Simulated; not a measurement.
# Te2W: the cost of one run

Computed with an electronic-structure code (DFT, PBE, plane-wave PAW, default files, scalar-relativistic, frozen cores, as far as a step names no other, unless a step's input says otherwise).

1 further run of the same task is left out (it didn't finish).

## 1. The starting structure

Symmetry: Pmn2_1, No. 31, orthorhombic system. Conventional cell: a = 3.496 Å, b = 6.282 Å, c = 14.070 Å, α = 90.00°, β = 90.00°, γ = 90.00°. Te (site symmetry m) has 3 W at 2.82 Å as nearest neighbours. Around Te (site symmetry m) lie 3 W at 2.71 Å. Te (site symmetry m) is surrounded by 3 W at 2.81 Å. Te (site symmetry m) has 3 W at 2.71 to 2.72 Å as nearest neighbours. W (site symmetry m) has 6 Te at 2.71 to 2.82 Å and 2 W at 2.86 Å as nearest neighbours.

Coordinates:

```cif
data_structure
_symmetry_space_group_name_H-M 'Pmn2_1'
_symmetry_Int_Tables_number 31
_cell_length_a 3.4960
_cell_length_b 6.2820
_cell_length_c 14.0700
_cell_angle_alpha 90.000
_cell_angle_beta 90.000
_cell_angle_gamma 90.000
_cell_volume 309.00
loop_
_atom_site_label
_atom_site_type_symbol
_atom_site_symmetry_multiplicity
_atom_site_Wyckoff_symbol
_atom_site_fract_x
_atom_site_fract_y
_atom_site_fract_z
_atom_site_occupancy
Te1 Te 2 a 0.50000 0.70590 0.90350 1
Te2 Te 2 a 0.00000 0.64410 0.65510 1
Te3 Te 2 a 0.50000 0.14830 0.61070 1
Te4 Te 2 a 0.00000 0.19980 0.86000 1
W1 W 2 a 0.00000 0.45860 0.01490 1
W2 W 2 a 0.50000 0.09950 0.00000 1
```

The earlier run gave: no gap over 0.1 eV on the mesh, largest force 0.220 eV/Å, pressure 2.5 GPa.

Like atoms gathered into sites:

| site | atoms | first shell | V_zz (10²¹ V/m²) | η | C_Q (MHz) |
| --- | --- | --- | --- | --- | --- |
| Te1 | 1, 2 | 3 W at 2.82 Å | -20.9 | 0.93 | – |
| Te3 | 3, 4 | 3 W at 2.71 Å | -11.76 | 0.85 | – |
| Te5 | 5, 6 | 3 W at 2.81 Å | -21.3 | 0.91 | – |
| Te7 | 7, 8 | 3 W at 2.71–2.72 Å | -11.16 | 0.99 | – |
| W9 | 9, 10 | 6 Te at 2.71–2.82 Å, 2 W at 2.86 Å | -14.41 | 0.91 | – |
| W11 | 11, 12 | 6 Te at 2.71–2.82 Å, 2 W at 2.86 Å | -14.31 | 0.96 | – |

Conventions: |V_zz| ≥ |V_yy| ≥ |V_xx|, η = (V_xx − V_yy)/V_zz, C_Q = eQV_zz/h. Quadrupole moments are those of Pyykkö's year-2017 table. A dash under C_Q marks elements without a common quadrupolar isotope.

## 2. Ions relaxed at fixed cell

File input.yaml:

```yaml
crystal:
  lattice:
    - [3.496, 0.0, 0.0]
    - [0.0, 6.282, 0.0]
    - [0.0, 0.0, 14.07]
  atoms:
    - { symbol: Te, position: [0.5, 0.7059, 0.9035] }
    - { symbol: Te, position: [0.0, 0.2941, 0.4035] }
    - { symbol: Te, position: [0.0, 0.6441, 0.6551] }
    - { symbol: Te, position: [0.5, 0.3559, 0.1551] }
    - { symbol: Te, position: [0.5, 0.1483, 0.6107] }
    - { symbol: Te, position: [0.0, 0.8517, 0.1107] }
    - { symbol: Te, position: [0.0, 0.1998, 0.86] }
    - { symbol: Te, position: [0.5, 0.8002, 0.36] }
    - { symbol: W, position: [0.0, 0.4586, 0.0149] }
    - { symbol: W, position: [0.5, 0.5414, 0.5149] }
    - { symbol: W, position: [0.5, 0.0995, 0.0] }
    - { symbol: W, position: [0.0, 0.9005, 0.5] }
kpoints:
  mp_grid: { grid: [12, 7, 3] }
scf:
  occupations: { method: fermi_dirac, width: 0.05 }
hamiltonian:
  xc: pbe
  pseudopotentials: { kind: paw, frozen_core: stored }
output:
  forces: true
  stress: true
  populations: true
  efg: {}
relax:
  f_tol: 0.02
  max_steps: 60
```

The run is started by

```console
$ dft run input.yaml --threads 4 --pin off --max-ram 8192MiB --backend cpu --events-out ev --progress --plain --runs-dir out
```

**Question.** How long does this run take on 4 threads of Intel Xeon Platinum 8259CL at 2.50GHz (Skylake/Cascade Lake), shared host, and how much memory does it need?

About 2.4 min, with a peak of 2.2 GiB.
